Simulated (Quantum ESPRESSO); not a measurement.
Wanted: the native input for a Quantum ESPRESSO 7.5 run.

```
Task                : single point
Functional          : PBE
Potentials or basis : SSSP 1.3 efficiency PBE
Cutoff              : 748 eV
Density cutoff      : 5987 eV
k mesh              : 10 × 10 × 10
Occupations         : fermi-dirac, width 0.05 eV
Spin                : no spin polarisation
Mixing beta         : 0.5
Most SCF iterations : 120
SCF threshold       : 4e-10 Ry
```

The system is CuO.

```
Cu O
1.0
     0.00000    2.32725    2.32725
     2.32725    0.00000    2.32725
     2.32725    2.32725    0.00000
Cu O
1 1
Direct
  0.00000 0.00000 0.00000
  0.25000 0.25000 0.25000
```

Measurements of this composition are mostly on another form, of space group No. 15.

The input as run:

pw.in

```
&CONTROL
  calculation = 'scf'
  prefix = 'pwscf'
  outdir = './tmp'
  pseudo_dir = './pseudo'
  tprnfor = .true.
  tstress = .true.
  disk_io = 'low'
/
&SYSTEM
  ibrav = 0
  nat = 2
  ntyp = 2
  ecutwfc = 55
  ecutrho = 440
  nbnd = 15
  occupations = 'smearing'
  smearing = 'fd'
  degauss = 0.00367493
/
&ELECTRONS
  conv_thr = 4d-10
  electron_maxstep = 120
  mixing_beta = 0.5
/
ATOMIC_SPECIES
Cu    63.5460 Cu.paw.z_11.ld1.psl.v1.0.0-low.upf
O     15.9990 O.pbe-n-kjpaw_psl.0.1.UPF
CELL_PARAMETERS angstrom
   0.0000000000    2.3272527300    2.3272527300
   2.3272527300    0.0000000000    2.3272527300
   2.3272527300    2.3272527300    0.0000000000
ATOMIC_POSITIONS crystal
Cu     0.0000000000    0.0000000000    0.0000000000
O      0.2500000000    0.2500000000    0.2500000000
K_POINTS automatic
10 10 10 0 0 0
```

pp_density.in

```
&INPUTPP
  prefix = 'pwscf'
  outdir = './tmp'
  filplot = 'density.dat'
  plot_num = 0
/
&PLOT
  nfile = 1
  filepp(1) = 'density.dat'
  iflag = 3
  output_format = 6
  fileout = 'density.cube'
/
```

pp_potential.in

```
&INPUTPP
  prefix = 'pwscf'
  outdir = './tmp'
  filplot = 'potential.dat'
  plot_num = 11
/
&PLOT
  nfile = 1
  filepp(1) = 'potential.dat'
  iflag = 3
  output_format = 6
  fileout = 'potential.cube'
/
```

Potentials or basis: SSSP 1.3 efficiency PBE.

Launch:

```console
$ OMP_NUM_THREADS=1 pw.x -in pw.in > pw.out
$ OMP_NUM_THREADS=1 pp.x -in pp_density.in > pp_density.out
$ OMP_NUM_THREADS=1 pp.x -in pp_potential.in > pp_potential.out
```

Results of the run:

| Property | Result |
| --- | --- |
| Pressure | -9.8 GPa |
| Band gap on the k mesh | none (metal or under the smearing width) |

Caveat: an odd number of electrons without spin polarisation forces a metal; a magnetic or distorted state may lie lower; the run has no spin polarisation; semilocal functionals often make such compounds metallic where correlation or magnetic order opens a gap, which also shifts bond lengths.

Wall time 18 s on 1 thread of Arm Neoverse V2 (shared host), peak memory 0.15 GiB.
